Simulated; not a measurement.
input.yaml

```yaml
crystal:
  lattice:
    - [2.78185738, 0.0, 0.0]
    - [-1.39092869, 2.4091591608, 0.0]
    - [0.0, 0.0, 4.5427731016]
  atoms:
    - { symbol: P, position: [0.3333333333, 0.6666666667, 0.25] }
    - { symbol: P, position: [0.6666666667, 0.3333333333, 0.75] }
hamiltonian:
  xc: pbe
  pseudopotentials:
    kind: paw
    paw:
      P: "pseudopotentials/P.paw"
basis:
  ecutwfc: 420
  fft_grid_basis: typed
kpoints:
  mp_grid: { grid: [13, 13, 7], shift: [0, 0, 0] }
magnetization:
  spin_polarized: false
scf:
  occupations: { method: fermi_dirac, width: 0.1 }
relax:
  max_steps: 60
  f_tol: 0.01
  cell: {}
```

Output

```
Engine: dft, x86_64-unknown-linux-gnu
Pseudopotentials: kind: paw
Pseudopotential: P, paw, valence charge 5, recommended cutoff 420 eV (normal) 
Functional definition: PBE
  parameter kappa = 0.804
  parameter beta = 0.06672455060314922
  exchange = pbe_x(kappa = kappa, mu = beta*pi^2/3)
  correlation = pbe_c(beta = beta)
Crystal: 2 atoms, lattice volume = 30.445 Å³
Basis set: ecut = 420 eV, 591 PW (Γ), exchange–correlation on 40×40×64 points (8 copies of the dense FFT grid, shifted against one another)
Bands: 9, of which v1, the nominal top of the filled ones, is band 5 counted from 1 (4 counted from 0)
Symmetry: 24 space group operations
Space group: P63/mmc (ITA 194), of the structure as read, at distance tolerance 3.1e-5 Å
k-points: 84 of 1183
Non-local potential: P, projectors of the file, l = 0: 2, l = 1: 2, l = 2: 2
PAW form: soft (Blöchl's): semilocal exchange-correlation on the pseudo side does not see the compensation charge
PAW one-centre angular grid: P, 110 points (default); XC on 64 Gauss nodes
Initial density: superposition of atomic densities (neutral atoms: chi_scale 0, normalization atom), corrected by the library's trained network
Initial wavefunctions: pseudopotential atomic-orbital guess
Functional: x = pbe(κ = 0.804, μ = 0.2195149727645171), c = pbe(β = 0.06672455060314922)
SCF iter   1: F=—  HF=-1509.738592 eV  |F-HF|=—  |Δ(HF+E_count)|=         —  Δρ=2.33e-3  dr2=6.48e-4  ethr=1.77e-3  ⟨swp⟩=6.1  Hψ=6152  notcnv=0
SCF iter   2: F=—  HF=-1509.738910 eV  |F-HF|=—  |Δ(HF+E_count)|=   3.18e-4  Δρ=1.42e-3  dr2=2.62e-4  ethr=6.48e-6  ⟨swp⟩=2.2  Hψ=1730  notcnv=0
SCF iter   3: F=—  HF=-1509.739179 eV  |F-HF|=—  |Δ(HF+E_count)|=   2.69e-4  Δρ=1.08e-4  dr2=2.36e-6  ethr=2.62e-6  ⟨swp⟩=2.5  Hψ=1181  notcnv=0
SCF iter   4: F=—  HF=-1509.739175 eV  |F-HF|=—  |Δ(HF+E_count)|=   3.68e-6  Δρ=3.56e-5  dr2=1.92e-7  ethr=2.36e-8  ⟨swp⟩=2.3  Hψ=1181  notcnv=0
iter 5 did not close the SCF: its close was put off for the readings that it lacked (scf_convergence_deferred on its scf_iter line)
SCF iter   5: F=-1509.739175 eV  HF=-1509.739175 eV  |F-HF|=1.38e-9  |Δ(HF+E_count)|=   1.05e-7  Δρ=3.46e-6  dr2=3.64e-9  ethr=1.92e-9  ⟨swp⟩=2.0  Hψ=1165  notcnv=0
SCF iter   6: F=-1509.739175 eV  HF=-1509.739175 eV  |F-HF|=2.27e-10  |Δ(HF+E_count)|=  8.50e-10  Δρ=1.09e-6  dr2=3.90e-10  ethr=3.64e-11  ⟨swp⟩=1.9  Hψ=2280  notcnv=0
SCF 1 converged in 6 iterations: F = -1509.739175 eV  dr2 = 3.90e-10
relax step   1: F+E_penalty+E_count = -1509.73917529 eV  Δ(F+E_penalty+E_count) = +0.000e0 eV  max|allowed force component| = 1.527e-16 eV/Å  Δτ_max = 0.0000 Å  P = -4.142 GPa  Ω = 30.445 Å³  (6 SCF iters, dr2 threshold 1.00e-7 eV, accepted)
...
SCF iter   2: F=—  HF=-1510.585010 eV  |F-HF|=—  |Δ(HF+E_count)|=   5.02e-7  Δρ=5.39e-6  dr2=7.35e-10  ethr=2.75e-11  ⟨swp⟩=2.2  Hψ=1197  notcnv=0
iter 3 did not close the SCF: its close was put off for the readings that it lacked (scf_convergence_deferred on its scf_iter line)
SCF iter   3: F=-1510.585010 eV  HF=-1510.585010 eV  |F-HF|=1.82e-12  |Δ(HF+E_count)|=   1.31e-8  Δρ=2.49e-7  dr2=1.11e-11  ethr=7.35e-12  ⟨swp⟩=2.0  Hψ=1172  notcnv=0
iter 4 did not close the SCF: its close was put off for the readings that it lacked (scf_convergence_deferred on its scf_iter line)
SCF iter   4: F=-1510.585010 eV  HF=-1510.585010 eV  |F-HF|=0.00e0  |Δ(HF+E_count)|=  1.82e-12  Δρ=1.08e-7  dr2=1.75e-12  ethr=1.00e-12  ⟨swp⟩=1.0  Hψ=756  notcnv=0
iter 5 did not close the SCF: its close was put off for the readings that it lacked (scf_convergence_deferred on its scf_iter line)
SCF iter   5: F=-1510.585010 eV  HF=-1510.585010 eV  |F-HF|=1.36e-12  |Δ(HF+E_count)|=  4.55e-13  Δρ=7.50e-9  dr2=9.07e-15  ethr=1.00e-12  ⟨swp⟩=1.0  Hψ=756  notcnv=0
iter 6 did not close the SCF: its close was put off for the readings that it lacked (scf_convergence_deferred on its scf_iter line)
SCF iter   6: F=-1510.585010 eV  HF=-1510.585010 eV  |F-HF|=1.36e-12  |Δ(HF+E_count)|=  1.14e-12  Δρ=4.60e-9  dr2=3.72e-15  ethr=1.00e-12  ⟨swp⟩=1.0  Hψ=757  notcnv=0
SCF iter   7: F=-1510.585010 eV  HF=-1510.585010 eV  |F-HF|=6.82e-13  |Δ(HF+E_count)|=  2.27e-13  Δρ=9.34e-10  dr2=1.90e-16  ethr=1.00e-12  ⟨swp⟩=2.0  Hψ=2112  notcnv=0
SCF 16 converged in 7 iterations: F = -1510.585010 eV  dr2 = 1.90e-16
relax step  16: F+E_penalty+E_count = -1510.58501013 eV  Δ(F+E_penalty+E_count) = -6.857e-5 eV  max|allowed force component| = 9.714e-17 eV/Å  Δτ_max = 0.0000 Å  P = -0.003 GPa  Ω = 30.182 Å³  stress off target by 5.85e-3 GPa  SCF on the basis re-selected at this cell (its energy is not comparable with the rows above)  (7 SCF iters)
basis re-selected at this cell: Δ(F+E_penalty+E_count) = -6.857e-5 eV, ΔP = +0.006 GPa vs the last step (what re-selecting the basis moved, of the pressure what is left beyond the Pulay correction that the steps carried, after the strain that the cell walked since its last selection, with what the two solves' SCF thresholds leave and, on support functions, any second-order correction that the steps lacked; it is no measure of the basis error at this ecutwfc). This SCF's stress stands 5.85e-3 GPa from its target on what of the cell is left free (relax.cell.stress_tol is 5.00e-2 GPa) and its largest allowed force component is 9.71e-17 eV/Å (relax.f_tol is 1.00e-2 eV/Å): within both
SCF converged after 7 iterations
Free energy (F): -1510.585010 eV
Harris-Foulkes:  -1510.585010 eV  (|F-HF|=6.82e-13)
Internal energy: -1510.557854 eV  (E = F + TS)
E sigma→0 (E₀):  -1510.571432 eV
Entropy (-TS):   -0.027157 eV (-13.578 meV/atom)
Fermi energy:    10.560759 eV
--- Per-component energies (eV) ---
  E_band       = 39.450818
  E_kinetic    = 140.882896
  E_local      = -56.253702  (includes V_loc(G=0)·N_el)
  E_nonlocal   = 66.825618
  E_hartree    = 12.515120
  E_xc         = -123.285589
  E_vxc        = -122.176603  (∫ρ·V_xc dr)
  E_paw        = -1138.395235  (= ΣΔE_a)
  E_vpaw       = -14.857637  (= ΣTr[D̂ρ^β])
  E_aug_tail   = 0.000007  (compensation charges beyond the density's cutoff)
  E_ewald      = -412.846968
  E_smearing   = -0.027157  (= −TS)
  E_closure    = 0.000000  (closes the sum)
  Σ components = -1510.585010   (vs F -1510.585010, Δ=0.00e0)
--- Forces (eV/Å), atoms counted from 1 ---
  atom   1  P      0.00000000    -0.00000000     0.00000000
  atom   2  P     -0.00000000     0.00000000     0.00000000
  max |Σ_I F_I| component: 9.25e-18 eV/Å
--- Stress (GPa, compression-positive) ---
       -0.005846      -0.000000       0.000000
       -0.000000      -0.005846       0.000000
        0.000000       0.000000       0.003571
  P = ⅓ Tr σ = -0.0027 GPa (-0.027 kbar)
--- Relaxed structure (14 steps of the walk, 14 accepted, 2 SCFs on fresh bases) ---
  F+E_penalty+E_count = -1510.58501013 eV   max|allowed force component| = 9.714e-17 eV/Å   (the final SCF, on the basis selected at the relaxed cell)
  cell:  # Å, volume = 30.1822 Å³
    - [3.2851535355028383, 0.0, 0.0]
    - [-1.6425767677514191, 2.845026417077721, 0.0]
    - [0.0, 0.0, 3.229303491422957]
  atoms:
    - { symbol: P, position: [0.33333333333333337, 0.6666666666666667, 0.25] }
    - { symbol: P, position: [0.6666666666666667, 0.33333333333333337, 0.7500000000000001] }
```

The PBE relaxation behind this (2 atoms in its input) took 37 s (wall time) on one thread (processor not recorded). The program was a development build.
